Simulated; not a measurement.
All numbers below come from an electronic-structure code, DFT PBE, scalar-relativistic, plane waves, PAW. Settings: cutoff 420 eV, Γ-centred meshes spaced at most about 0.3 Å⁻¹, and about 0.25 Å⁻¹ or finer for metals (2π included), Gaussian smearing. No spin polarisation in the final relaxations.

Each of these unrelaxed guesses is relaxed in cell and atoms within its symmetry. A guess keeps its type if space group and coordination stay and the shape of the cell changes little (axis ratios within about 15 %, angles within 6°); the volume may change.

1. NiPt3 (collinear spin from parallel moments)

```cif
data_structure
_symmetry_space_group_name_H-M 'P-6m2'
_symmetry_Int_Tables_number 187
_cell_length_a 3.5379
_cell_length_b 3.5379
_cell_length_c 6.5082
_cell_angle_alpha 90.000
_cell_angle_beta 90.000
_cell_angle_gamma 120.000
_cell_volume 70.55
loop_
_atom_site_label
_atom_site_type_symbol
_atom_site_symmetry_multiplicity
_atom_site_Wyckoff_symbol
_atom_site_fract_x
_atom_site_fract_y
_atom_site_fract_z
_atom_site_occupancy
Ni1 Ni 1 a 0.00000 0.00000 0.00000 1
Pt1 Pt 1 d 0.33333 0.66667 0.50000 1
Pt2 Pt 2 h 0.33333 0.66667 0.81183 1
```

2. Al3Cu

```cif
data_structure
_symmetry_space_group_name_H-M 'P-6m2'
_symmetry_Int_Tables_number 187
_cell_length_a 2.7680
_cell_length_b 2.7680
_cell_length_c 8.9878
_cell_angle_alpha 90.000
_cell_angle_beta 90.000
_cell_angle_gamma 120.000
_cell_volume 59.64
loop_
_atom_site_label
_atom_site_type_symbol
_atom_site_symmetry_multiplicity
_atom_site_Wyckoff_symbol
_atom_site_fract_x
_atom_site_fract_y
_atom_site_fract_z
_atom_site_occupancy
Al1 Al 1 a 0.00000 0.00000 0.00000 1
Al2 Al 2 h 0.33333 0.66667 0.25000 1
Cu1 Cu 1 b 0.00000 0.00000 0.50000 1
```

Task: Which keep their type?

Result: Guess 2 keeps its type.

```csv
guess,kept,start group,end group,V start (Å³/atom),V end,"b/a and c/a, end over start",nearest neighbours start,nearest neighbours end
1,no,P-6m2,P-6m2,17.6,15.2,"1.00, 1.94","Ni 6, Pt 1/2","Ni 12, Pt 8/10"
2,yes,P-6m2,P-6m2,14.9,15.2,"1.00, 0.97","Al 12, Cu 12","Al 12, Cu 12"
```

Neighbours count within 15 % of an atom's shortest distance; end groups are read at 0.02 Å (0.05 Å in metals).

Spin–orbit coupling, which can matter for Pt, is left out. Trial moments died out on the coarse mesh in NiPt3 P-6m2; another magnetic start might hold. Cells relaxed within their symmetry can be saddle points.

In counts of neighbours, a slash parts the counts of unlike sites.

Wall time of the runs with 4 atoms in the input, where recorded: PBE single point, 3.3 s on 4 threads; PBE cell relaxation (2 runs), 23 to 49 s each on 1 to 4 threads. They ran on Intel Xeon 6975P-C (Granite Rapids) or Intel Xeon Platinum 8488C (Sapphire Rapids). Launch command of the longest: `dft run input.yaml --threads 1 --pin off --max-ram 2560MiB --backend cpu --events-out ev --progress --plain --runs-dir out`. Each time covers all that its run computed. The hosts were shared, and the program was a development build.
